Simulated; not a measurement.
Theory: DFT PBE, scalar-relativistic, plane waves, PAW. Each cell gets a short relaxation within its symmetry: 420 eV, a coarse mesh through Γ, smearing of 0.2 eV, at most 16 steps to 0.08 eV/Å and 0.8 GPa. No spin polarisation. Energies are free energies per atom, good to about 0.1 eV/atom between metallic cells, end volumes are rough, and groups of ends are read at 0.1 Å.

Two trial cells of Ti₃AlB₃, not yet relaxed:

Cell 1.

```xyz
7
Lattice="4.3577 0.0000 0.0000 0.0000 4.3577 0.0000 0.0000 0.0000 4.3577" Properties=species:S:1:pos:R:3 pbc="T T T"
Ti    2.1789    2.1789    0.0000
Ti    0.0000    2.1789    2.1789
Ti    2.1789    0.0000    2.1789
Al    2.1789    2.1789    2.1789
B     2.1789    0.0000    0.0000
B     0.0000    2.1789    0.0000
B     0.0000    0.0000    2.1789
```

Cell 2.

```xyz
7
Lattice="4.5984 0.0000 0.0000 0.0000 4.5984 0.0000 0.0000 0.0000 4.5984" Properties=species:S:1:pos:R:3 pbc="T T T"
Ti    2.2992    0.0000    0.0000
Ti    0.0000    2.2992    0.0000
Ti    0.0000    0.0000    2.2992
Al    0.0000    0.0000    0.0000
B     0.0000    2.2992    2.2992
B     2.2992    0.0000    2.2992
B     2.2992    2.2992    0.0000
```

**Question.** Compare their energies before and after the relaxation.

**Answer.** As given, cell 2 is lower by 0.35 eV/atom. Relaxed, both fall into the same structure. Cell 1 goes from Pm-3m at 11.8 Å³/atom to Pm-3m at 15.4 Å³/atom and gains 0.40 eV/atom. Cell 2 goes from Pm-3m at 13.9 Å³/atom to Pm-3m at 15.3 Å³/atom and gains 0.05 eV/atom. The closest pair in cell 1 goes from Ti–Al and Ti–B at 2.18 Å to Ti–Al and Ti–B at 2.38 Å. The closest pair in cell 2 goes from Ti–Al and Ti–B at 2.30 Å to Ti–Al and Ti–B at 2.38 Å. At the end, in cell 1: around Ti lie 2 Al at 2.38 Å and 4 B at 2.38 Å; Al has 6 Ti at 2.38 Å; around B lie 4 Ti at 2.38 Å. The lowest end among all the guesses of this search lies 1.60 eV/atom under the better of the two.

Timing: of two of the runs behind this (PBE cell relaxation; inputs of 7 atoms), the shorter took 7 s of wall time and the longer 12 s, on one thread of Intel Xeon Platinum 8488C (Sapphire Rapids). Launch command: `dft run input.yaml --threads 1 --pin off --max-ram 2560MiB --backend cpu --events-out ev --progress --plain --runs-dir out`. The hosts were shared, so the times are rough. The program was a development build.
